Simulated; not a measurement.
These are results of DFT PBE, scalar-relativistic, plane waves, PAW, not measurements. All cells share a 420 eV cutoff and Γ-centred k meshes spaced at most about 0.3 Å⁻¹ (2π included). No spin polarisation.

Temperature and zero-point effects are left out.

Two forms of CaHI were relaxed alike.

1.

```cif
data_structure
_symmetry_space_group_name_H-M 'P-62m'
_symmetry_Int_Tables_number 189
_cell_length_a 9.2705
_cell_length_b 9.2705
_cell_length_c 4.1249
_cell_angle_alpha 90.000
_cell_angle_beta 90.000
_cell_angle_gamma 120.000
_cell_volume 307.01
loop_
_atom_site_label
_atom_site_type_symbol
_atom_site_symmetry_multiplicity
_atom_site_Wyckoff_symbol
_atom_site_fract_x
_atom_site_fract_y
_atom_site_fract_z
_atom_site_occupancy
Ca1 Ca 3 f 0.32262 0.00000 0.00000 1
H1 H 3 g 0.36610 0.00000 0.50000 1
I1 I 2 c 0.33333 0.66667 0.00000 1
I2 I 1 b 0.00000 0.00000 0.50000 1
```

2.

```cif
data_structure
_symmetry_space_group_name_H-M 'P4/nmm:1'
_symmetry_Int_Tables_number 129
_cell_length_a 4.0222
_cell_length_b 4.0222
_cell_length_c 9.8476
_cell_angle_alpha 90.000
_cell_angle_beta 90.000
_cell_angle_gamma 90.000
_cell_volume 159.31
loop_
_atom_site_label
_atom_site_type_symbol
_atom_site_symmetry_multiplicity
_atom_site_Wyckoff_symbol
_atom_site_fract_x
_atom_site_fract_y
_atom_site_fract_z
_atom_site_occupancy
Ca1 Ca 2 c 0.00000 0.50000 0.12351 1
H1 H 2 a 0.50000 0.50000 0.00000 1
I1 I 2 c 0.00000 0.50000 0.71370 1
```

Problem. Which would you expect to be lower, and how large is the difference?

Solution. Cell 2 is lower, by 299 meV/atom. Cell 1 has space group P-62m (No. 189), 34.1 Å³/atom and a gap of 2.35 eV on its mesh; cell 2 has space group P4/nmm (No. 129), 26.6 Å³/atom and a gap of 3.75 eV. Counting H or I atoms around Ca (for each partner element, those within 1.25 times its shortest distance or 1.15 times the sum of covalent radii, where it is the nearest in units of that sum or under 1.3; a plus sign parts groups by distance over the sum of covalent radii), cell 1 has Ca 4+2 and cell 2 has Ca 9. In cell 1, around Ca lie 2 H at 2.10 Å, 2 I at 3.14 Å and 2 I at 3.63 Å; H is surrounded by 2 Ca at 2.10 Å, 1 I at 3.39 Å and 4 I at 3.60 Å; I on a site of symmetry -6 is surrounded by 3 Ca at 3.14 Å, 6 H at 3.60 Å and 2 I at 4.12 Å; 1 more site not described. In cell 2, around Ca lie 4 H at 2.35 Å, 4 I at 3.26 Å, 4 Ca at 3.74 Å, 4 Ca at 4.02 Å and 1 I at 4.04 Å; H has 4 Ca at 2.35 Å, 4 H at 2.84 Å and 4 I at 3.46 Å; around I lie 4 Ca at 3.26 Å, 4 H at 3.46 Å, 4 I at 4.02 Å and 1 Ca at 4.04 Å. Origin: cell 1, invented; cell 2, reached from a Materials Project cell, among other starts. Shaken at random and relaxed again, cell 2 came back. Checks on cell 2: no imaginary mode on a 2×2×1 q mesh.

No dispersion correction is applied, so the spacing and binding between layers, chains or molecules are poorly described (P4/nmm), and this can change margins and order among such cells. These runs have no spin–orbit coupling, which can matter for I. Kohn–Sham gaps at this level usually fall short of measured ones. The missing spin–orbit coupling can work the other way here. With hydrogen, zero-point motion can shift such differences by 10 meV/atom or more. Cells without such a test can be saddle points.
